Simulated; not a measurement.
Computed with an electronic-structure code, DFT PBE, scalar-relativistic, plane waves, PAW. Several structures of WS2F from a search were relaxed, and the powder pattern of one of them was computed from 10° to 70° in 2θ (λ = 1.5406 Å).

Cu Kα1 powder pattern (kinematic, no thermal factors).
| 2θ (°) | relative intensity |
| --- | --- |
| 11.91 | 24 |
| 14.65 | 100 |
| 17.06 | 31 |
| 20.86 | 16 |
| 23.95 | 10 |
| 25.46 | 14 |
| 28.43 | 4 |
| 29.56 | 2 |
| 29.74 | 9 |
| 30.98 | 3 |
| 34.38 | 2 |
| 34.48 | 28 |
| 34.52 | 4 |
| 35.43 | 8 |
| 35.49 | 15 |
| 36.27 | 4 |
| 36.64 | 4 |
| 39.71 | 9 |
| 40.34 | 9 |
| 42.34 | 3 |
| 43.27 | 4 |
| 43.43 | 17 |
| 45.30 | 4 |
| 45.96 | 9 |
| 46.19 | 14 |
| 49.87 | 3 |
| 50.30 | 3 |
| 50.94 | 5 |
| 52.30 | 2 |
| 52.41 | 6 |
| 52.86 | 4 |
| 53.20 | 2 |
| 53.62 | 1 |
| 54.39 | 1 |
| 55.53 | 4 |
| 55.73 | 6 |
| 56.18 | 3 |
| 56.62 | 5 |
| 58.82 | 1 |
| 59.27 | 3 |
| 60.35 | 3 |
| 61.35 | 1 |
| 61.83 | 3 |
| 62.35 | 1 |
| 62.47 | 5 |
| 63.20 | 1 |
| 63.21 | 2 |
| 63.95 | 3 |
| 64.28 | 2 |
| 64.58 | 1 |
| 64.74 | 6 |
| 65.79 | 2 |
| 65.88 | 1 |
| 66.57 | 2 |
| 67.64 | 2 |
| 68.00 | 1 |
| 68.73 | 3 |
| 69.94 | 2 |

Question: Which structure gives it?
1. Space group P4/mmm (No. 123), tetragonal, a = 4.635 Å, c = 4.080 Å. W is surrounded by 2 F at 2.04 Å and 4 S at 2.32 Å; S has 2 W at 2.32 Å; around F lie 2 W at 2.04 Å.
2. Space group P4/nmm (No. 129), tetragonal, a = 4.869 Å, c = 7.877 Å. W is surrounded by 1 F at 1.99 Å, 1 S at 2.12 Å and 4 S at 2.50 Å; S on a site of symmetry 4mm has 1 W at 2.12 Å; around F lie 1 W at 1.99 Å and 4 S at 2.83 Å; 1 more site not described.
3. Space group Cmcm (No. 63), orthorhombic, a = 3.065 Å, b = 14.850 Å, c = 10.384 Å. W has 1 F at 1.85 Å and 4 S at 2.34 Å; S has 2 W at 2.34 Å; F is surrounded by 1 W at 1.85 Å.

Answer: 3. Its strongest line, at 2θ = 14.65°, has d = λ/(2 sin θ) = 6.040 Å and is the (0 2 1) reflection of the conventional Cmcm cell with a = 3.065 Å, b = 14.850 Å, c = 10.384 Å. The others have their strongest lines at 11.2° (P4/nmm); 19.1° (P4/mmm). In energy it is the lowest of those shown.

These are computed cells and needn't be stable.

Time and hardware: 3 of the runs behind this (PBE cell relaxation; inputs of 4 to 8 atoms) took 43 s to 4.9 min of wall time each, on one thread of Arm Neoverse V1. Launch command: `dft run input.yaml --threads 1 --pin off --max-ram 2560MiB --backend cpu --events-out ev --progress --plain --runs-dir out`. The hosts were shared with other jobs. The program was a development build.
